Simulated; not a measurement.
**Relaxing cobalt (bcc)**

Computed with an electronic-structure code, DFT, PBEsol, plane waves (420 eV) with PAW, scalar-relativistic. The PAW files were generated under PBE, with cores re-solved for the functional.

k-point mesh 16×16×16, Fermi-Dirac smearing 0.05 eV, starting moments 1.70 μB. Cell and atoms relax.

Starting structure:

```yaml
crystal:
  lattice:
    - [-1.4041371717, 1.4041371717, 1.4041371717]
    - [1.4041371717, -1.4041371717, 1.4041371717]
    - [1.4041371717, 1.4041371717, -1.4041371717]
  atoms:
    - { symbol: Co, position: [0.0, 0.0, 0.0], spin: 1.7 }
hamiltonian:
  xc: pbesol
  pseudopotentials:
    kind: paw
    paw:
      Co: "pseudopotentials/Co.paw"
basis:
  ecutwfc: 420
  fft_grid_basis: typed
kpoints:
  mp_grid: { grid: [16, 16, 16], shift: [0, 0, 0] }
magnetization:
  spin_polarized: true
scf:
  occupations: { method: fermi_dirac, width: 0.05 }
relax:
  max_steps: 60
  f_tol: 0.01
  cell: {}
output:
  write_density: true
  write_potential: true
  elf: true
  volumetric_format: npy
```

Task: What cell does the relaxation end in?

Result: Im-3m (spin ignored) with a = 2.766 Å; 10.58 Å³ per atom against 11.07 at the start (-4.5 %).

Task: How much energy does the relaxation gain?

Result: 15.1 meV per atom.

Task: Which magnetic state does it end in?

Result: ferromagnetic, net 1.70 μB per atom; moments 1.76 μB.

Run time: the PBEsol relaxation behind this needed 14 s (wall time) on 2 threads (processor not recorded). The program was a development build.
